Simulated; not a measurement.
**Ta5N6 at a changed volume: Field gradients at the nuclei**

The cell is a COD entry, relaxed with PBE at fixed cell and then changed (volume scaled by 1.02, ions relaxed).

```yaml
crystal:
  lattice:
    - [5.21028, 0.00000, 0.00000]
    - [-2.60514, 4.51223, 0.00000]
    - [0.00000, 0.00000, 10.42156]
  atoms:
    - { symbol: Ta, position: [0.33333, 0.66667, 0.00000] }
    - { symbol: Ta, position: [0.66667, 0.33333, 0.50000] }
    - { symbol: Ta, position: [0.66667, 0.33333, 0.00000] }
    - { symbol: Ta, position: [0.33333, 0.66667, 0.50000] }
    - { symbol: Ta, position: [0.32428, 0.00000, 0.25000] }
    - { symbol: Ta, position: [0.32428, 0.32428, 0.75000] }
    - { symbol: Ta, position: [0.00000, 0.32428, 0.25000] }
    - { symbol: Ta, position: [0.67572, 0.00000, 0.75000] }
    - { symbol: Ta, position: [0.67572, 0.67572, 0.25000] }
    - { symbol: Ta, position: [0.00000, 0.67572, 0.75000] }
    - { symbol: N, position: [0.33968, 0.00000, 0.62183] }
    - { symbol: N, position: [0.33968, 0.33968, 0.12183] }
    - { symbol: N, position: [0.00000, 0.33968, 0.62183] }
    - { symbol: N, position: [0.66032, 0.00000, 0.12183] }
    - { symbol: N, position: [0.66032, 0.66032, 0.62183] }
    - { symbol: N, position: [0.00000, 0.66032, 0.12183] }
    - { symbol: N, position: [0.00000, 0.66032, 0.37817] }
    - { symbol: N, position: [0.66032, 0.66032, 0.87817] }
    - { symbol: N, position: [0.66032, 0.00000, 0.37817] }
    - { symbol: N, position: [0.00000, 0.33968, 0.87817] }
    - { symbol: N, position: [0.33968, 0.33968, 0.37817] }
    - { symbol: N, position: [0.33968, 0.00000, 0.87817] }
```

Atom numbers follow the list; atoms alike are taken as one site, whose name carries the number of the first.

Computed with an electronic-structure code: DFT, PBE, plane waves and PAW, scalar-relativistic, 420 eV cutoff, Γ-centred 8×8×4 k-points, Fermi–Dirac smearing 0.05 eV.

C_Q = eQV_zz/h, which is 24.18 MHz for Q = 1 b and V_zz = 10²¹ V/m²; η = (V_xx − V_yy)/V_zz. Directions are in the Cartesian axes of the cell vectors above, for the atom listed; none is given where the gradient is under 0.02 or η is above 0.95.

Problem. What field gradients does the calculation give at each kind of site?

Solution. 

| site | first atom | first shell | V_zz (10²¹ V/m²) | η | direction of V_zz (x, y, z) |
| --- | --- | --- | --- | --- | --- |
| Ta1 | 1 | 6 N at 2.14 Å | -0.94 | 0.00 | 0.00 0.00 1.00 |
| Ta5 | 5 | 6 N at 2.19–2.20 Å | -10.52 | 0.14 | 1.00 0.00 0.00 |
| N | 11 | 5 Ta at 2.14–2.20 Å | -0.73 | 0.99 | – |

An axis of threefold or higher order runs through Ta1, so V_zz lies along it and η is zero.

The run finds no gap above 0.1 eV (a metal, or nearly one), so the gradients can move by 10 % or more with the k-mesh. Without spin–orbit coupling the gradients at and beside Ta can be off by some per cent, at some sites by more. With these PAW files V_zz is typically within 2 to 3 % of all-electron values, but misses above 10 % occur on Ta. Where η is near 1 the sign of V_zz means little.

Timing: the run behind this (22 atoms in its input) needed 15 s of wall time on 4 threads of AMD EPYC 9R45 (Zen 5), with a peak memory of 1.4 GiB. The command was `dft run input.yaml --threads 4 --pin off --max-ram 8192MiB --backend cpu --events-out ev --progress --plain --runs-dir out`. The host was shared with other jobs. The program was a development build.
